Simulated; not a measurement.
The computed numbers are results of PBEsol, scalar-relativistic (no spin polarisation) in a plane-wave PAW code at 420 eV, 10×10×10 k-mesh, Gaussian smearing of 0.05 eV; PAW files: the program's generated set soft_2.

A crystal of composition XO2, relaxed at this level of theory, gives this pattern between 10° and 80°.

Cu Kα1 powder pattern (kinematic, no thermal factors).
2θ (°) (relative intensity): 29.03 (100), 33.65 (27), 48.32 (56), 57.36 (43), 60.17 (8), 70.73 (8), 78.21 (17)

Question: Which lattice and cell does the pattern come from?

Answer: Cubic, space group Fm-3m (No. 225), a = 5.323 Å, b = 5.323 Å, c = 5.323 Å, α = 90.00°, β = 90.00°, γ = 90.00°. The line positions fix the lattice at most, not the space group, and lines under 1 % of the strongest aren't listed; this is the group of the computed cell.

A compound XO2 has these computed properties.

```
Band gap                                              : 0.72 eV
Smallest direct gap                                   : 2.59 eV
Formation energy from the elements (0 K, uncorrected) : -0.79 eV/atom
Bulk modulus (Birch–Murnaghan)                        : 177 GPa
Pressure derivative B0′                               : 4.6
Shear modulus (Hill)                                  : 73 GPa
Young's modulus                                       : 192 GPa
Poisson's ratio                                       : 0.32
Elastically stable                                    : yes
```

Sites: X on 4a, O on 8c.

Question: Which element is X?
A. I
B. Sb
C. Sn
D. Te

Answer: D. X is Te, so the compound is TeO2.

This is a trial structure; measured cells of the compound in the Crystallography Open Database are in space groups Pbca, P41212.

Kohn–Sham gaps of semilocal functionals lie under measured ones, often by a third or more. Scalar-relativistic only: spin–orbit splittings of the heavy atoms' levels are missing.

Wall times with 3 atoms in the input, where recorded: PBEsol fixed-volume relaxation (4 runs), 4.2 to 4.8 s each; PBEsol single point, 5.9 s; PBEsol elastic-constant run, 70 s. They ran on 4 threads (processor not recorded). This isn't a like-for-like benchmark. The program was a development build.
